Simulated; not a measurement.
A plane-wave DFT run (scalar-relativistic PAW potentials unless the input names others): input and command.

```yaml
crystal:
  lattice:
    - [2.8463052271, 0.0, 0.0]
    - [-1.4231526136, 2.4649726336, 0.0]
    - [0.0, 0.0, 9.8700982079]
  atoms:
    - { symbol: Cr, position: [0.0, 0.0, 0.0], spin: 2.33 }
    - { symbol: "N", position: [0.6666666667, 0.3333333333, 0.1257026603] }
    - { symbol: Cr, position: [0.3333333333, 0.6666666667, 0.25], spin: 2.33 }
    - { symbol: "N", position: [0.6666666667, 0.3333333333, 0.3742973397] }
    - { symbol: Cr, position: [0.0, 0.0, 0.5], spin: 2.33 }
    - { symbol: "N", position: [0.3333333333, 0.6666666667, 0.6257026603] }
    - { symbol: Cr, position: [0.6666666667, 0.3333333333, 0.75], spin: 2.33 }
    - { symbol: "N", position: [0.3333333333, 0.6666666667, 0.8742973397] }
kpoints:
  mp_grid: { grid: [12, 12, 5] }
hamiltonian:
  xc: pbe
scf:
  occupations: { method: gaussian, width: 0.1 }
output:
  forces: true
  eigenvalues: true
  stress: true
magnetization:
  spin_polarized: true
accuracy: low
```

```bash
dft run input.yaml --threads 2 --pin off --max-ram 4096MiB --backend cpu --events-out ev --progress --plain --runs-dir out
```

Abridged log:
```
Pseudopotentials: kind: paw
Pseudopotential: Cr, paw, valence charge 14, recommended cutoff 420 eV (normal)
Pseudopotential: N, paw, valence charge 5, recommended cutoff 420 eV (normal)
Functional definition: PBE
Crystal: 8 atoms, lattice volume = 69.249 Å³
Basis set: ecut = 420 eV, 1329 PW (Γ), exchange–correlation on 40×40×144 points (8 copies of the dense FFT grid, shifted against one another)
Bands: 52, of which v1, the nominal top of the filled ones, is band 38 counted from 1 (37 counted from 0)
Symmetry: 24 space group operations
Space group: P63/mmc (ITA 194), of the structure as read, at distance tolerance 4.1e-5 Å
Magnetic group: BNS 194.263 (UNI 1493), of the structure as read, at distance tolerance 4.1e-5 Å
k-points: 57 of 720
Initial density: superposition of atomic densities (chi_scale 0.1, normalization cell, long waves kept (reshape's long-wave potential 0.00 eV rms))
Starting moments: Σ|m| = 9.32 μB on 4 of 8 sites
Initial wavefunctions: pseudopotential atomic-orbital guess
Functional: x = pbe(κ = 0.804, μ = 0.21951497), c = pbe(β = 0.06672455)
SCF iter   1: F=—  HF=-15055.157733 eV  |F-HF|=—  |Δ(HF+E_count)|=         —  Δρ=1.31e-1 (↑1.31e-1 ↓6.04e-2) dr2=1.97e1  dr2_m=2.42e0  M=5.160 μB ∫|m|=5.366 μB  β_m=0.30  ethr=3.10e-3  ⟨swp⟩=5.9  Hψ=18848  notcnv=0
Mixer restart at iter 1: flushing history
spin=Collinear: Kerker preconditioning applied to the charge; magnetization (m = ρ↑ − ρ↓) channel mixes plain (no charge-response kernel on spin).
SCF iter   2: F=—  HF=-15050.893224 eV  |F-HF|=—  |Δ(HF+E_count)|=    4.26e0  Δρ=6.18e-2 (↑6.18e-2 ↓5.71e-2) dr2=3.83e0  dr2_m=1.43e0  M=7.263 μB ∫|m|=7.503 μB  β_m=0.39  ethr=3.10e-3  ⟨swp⟩=3.0  Hψ=12575  notcnv=0  defer=382
SCF iter   3: F=—  HF=-15049.553579 eV  |F-HF|=—  |Δ(HF+E_count)|=    1.34e0  Δρ=3.45e-2 (↑3.45e-2 ↓3.33e-2) dr2=3.13e-1  dr2_m=5.71e-1  M=7.621 μB ∫|m|=7.958 μB  β_m=0.57  ethr=3.10e-3  ⟨swp⟩=2.1  Hψ=8836  notcnv=0  defer=384
SCF iter   4: F=—  HF=-15049.547047 eV  |F-HF|=—  |Δ(HF+E_count)|=   6.53e-3  Δρ=1.96e-2 (↑1.96e-2 ↓1.39e-2) dr2=4.95e-2  dr2_m=1.55e-1  M=7.627 μB ∫|m|=8.013 μB  β_m=0.60  ethr=4.12e-4  ⟨swp⟩=2.0  Hψ=10863  notcnv=0  defer=384
SCF iter   5: F=—  HF=-15049.569192 eV  |F-HF|=—  |Δ(HF+E_count)|=   2.21e-2  Δρ=6.19e-3 (↑6.19e-3 ↓4.78e-3) dr2=2.21e-2  dr2_m=1.46e-2  M=7.612 μB ∫|m|=8.025 μB  β_m=0.63  ethr=6.52e-5  ⟨swp⟩=2.0  Hψ=10262  notcnv=0  defer=400
SCF iter   6: F=—  HF=-15049.573600 eV  |F-HF|=—  |Δ(HF+E_count)|=   4.41e-3  Δρ=4.02e-3 (↑4.02e-3 ↓2.36e-3) dr2=4.76e-3  dr2_m=5.86e-3  M=7.617 μB ∫|m|=8.030 μB  β_m=0.81  ethr=2.91e-5  ⟨swp⟩=2.2  Hψ=7893  notcnv=0  defer=400
SCF iter   7: F=—  HF=-15049.571993 eV  |F-HF|=—  |Δ(HF+E_count)|=   1.61e-3  Δρ=1.24e-3 (↑1.24e-3 ↓1.11e-3) dr2=8.08e-4  dr2_m=6.44e-4  M=7.617 μB ∫|m|=8.025 μB  β_m=0.89  ethr=6.27e-6  ⟨swp⟩=2.0  Hψ=9074  notcnv=0  defer=400
SCF iter   8: F=—  HF=-15049.572196 eV  |F-HF|=—  |Δ(HF+E_count)|=   2.03e-4  Δρ=6.90e-4 (↑6.90e-4 ↓3.22e-4) dr2=2.54e-4  dr2_m=1.28e-4  M=7.619 μB ∫|m|=8.027 μB  β_m=0.95  ethr=1.06e-6  ⟨swp⟩=2.3  Hψ=8455  notcnv=0  defer=400
SCF iter   9: F=—  HF=-15049.572197 eV  |F-HF|=—  |Δ(HF+E_count)|=   1.27e-6  Δρ=1.93e-4 (↑1.93e-4 ↓1.43e-4) dr2=4.84e-6  dr2_m=1.71e-5  M=7.619 μB ∫|m|=8.026 μB  β_m=0.97  ethr=3.35e-7  ⟨swp⟩=2.4  Hψ=7930  notcnv=0  defer=400
SCF iter  10: F=—  HF=-15049.572214 eV  |F-HF|=—  |Δ(HF+E_count)|=   1.74e-5  Δρ=8.86e-5 (↑8.86e-5 ↓1.58e-5) dr2=8.50e-6  dr2_m=9.30e-7  M=7.619 μB ∫|m|=8.026 μB  β_m=0.99  ethr=6.37e-9  ⟨swp⟩=2.0  Hψ=10222  notcnv=0  defer=400
SCF iter  11: F=—  HF=-15049.572215 eV  |F-HF|=—  |Δ(HF+E_count)|=   3.29e-7  Δρ=3.06e-5 (↑3.06e-5 ↓6.79e-6) dr2=1.20e-6  dr2_m=1.10e-7  M=7.619 μB ∫|m|=8.027 μB  β_m=0.98  ethr=6.37e-9  ⟨swp⟩=1.8  Hψ=6478  notcnv=0  defer=400
SCF iter  12: F=—  HF=-15049.572214 eV  |F-HF|=—  |Δ(HF+E_count)|=   8.55e-8  Δρ=2.73e-6 (↑2.73e-6 ↓1.84e-6) dr2=1.30e-8  dr2_m=7.47e-10  M=7.619 μB ∫|m|=8.027 μB  β_m=0.99  ethr=1.57e-9  ⟨swp⟩=1.9  Hψ=6417  notcnv=0  defer=400
SCF iter  13: F=-15049.572214 eV  HF=-15049.572214 eV  |F-HF|=6.91e-9  |Δ(HF+E_count)|=  5.78e-10  Δρ=1.79e-6 (↑1.79e-6 ↓1.13e-6) dr2=7.82e-9  dr2_m=1.36e-10  M=7.619 μB ∫|m|=8.027 μB  ethr=1.71e-11  ⟨swp⟩=6.9  Hψ=18835  notcnv=0
SCF 1 converged in 13 iterations: F = -15049.572214 eV  dr2 = 7.82e-9
SCF converged after 13 iterations
Magnetization: 7.6190 μB (41.8095 up, 34.1905 down)
Absolute magnetization: 8.0272 μB (∫|ρ↑−ρ↓|, with the PAW one-centre terms)
Spin contamination: 0.0903 ħ² per cell (⟨S²⟩ above its minimum at these occupations)
Per-site moments (μB) at R_I (Å): [(2.32650031, 0.84937095), (-0.04019640, 0.84593571), (1.00849339, 0.84593571), (-0.04019640, 0.84593571), (2.32650031, 0.84937095), (-0.04019640, 0.84593571), (1.00849339, 0.84593571), (-0.04019640, 0.84593571)]
Free energy (F): -15049.572214 eV
Harris-Foulkes:  -15049.572214 eV  (|F-HF|=6.91e-9)
Internal energy: -15049.554775 eV  (E = F + TS)
E sigma→0 (E₀):  -15049.563495 eV
Entropy (-TS):   -0.017440 eV (-2.180 meV/atom)
Fermi energy:    18.041989 eV
--- Forces (eV/Å), atoms counted from 1 ---
  atom   1  Cr     0.00000000     0.00000000     0.00000000
  atom   2  N      0.00000000     0.00000000     0.00004174
  atom   3  Cr     0.00000000     0.00000000     0.00000000
  atom   4  N      0.00000000     0.00000000    -0.00004174
  atom   5  Cr     0.00000000     0.00000000     0.00000000
  atom   6  N      0.00000000     0.00000000     0.00004174
  atom   7  Cr     0.00000000     0.00000000     0.00000000
  atom   8  N      0.00000000     0.00000000    -0.00004174
--- Stress (GPa, compression-positive) ---
       -0.005030       0.000000       0.000000
        0.000000      -0.005030       0.000000
        0.000000       0.000000       0.023308
  P = ⅓ Tr σ = 0.0044 GPa (0.044 kbar)
```

Apart from outputs, empty bands and the relaxation, which only the reference makes, the input differs from a reference run on usual settings in accuracy: not typed → "low"; basis.ecutwfc: 420 → not typed. The reference, at the same geometry, ended its own course with pressure 0.00 GPa, largest force 0.000 eV/Å, no gap on the mesh. This run converged in 13 SCF iterations with an energy at zero smearing within 0.01 meV/atom of the reference's, pressure 0.00 GPa, largest force 0.000 eV/Å, no gap on the mesh. Its accuracy level is looser than usual, yet energy, pressure and forces hardly moved.

Moments start parallel, and another magnetic order may lie lower. No Hubbard U is used, which oxides and halides of open 3d shells often need for their gap.

Time: 17 s on 2 threads of Arm Neoverse V2, on a shared host, peak memory 0.62 GiB.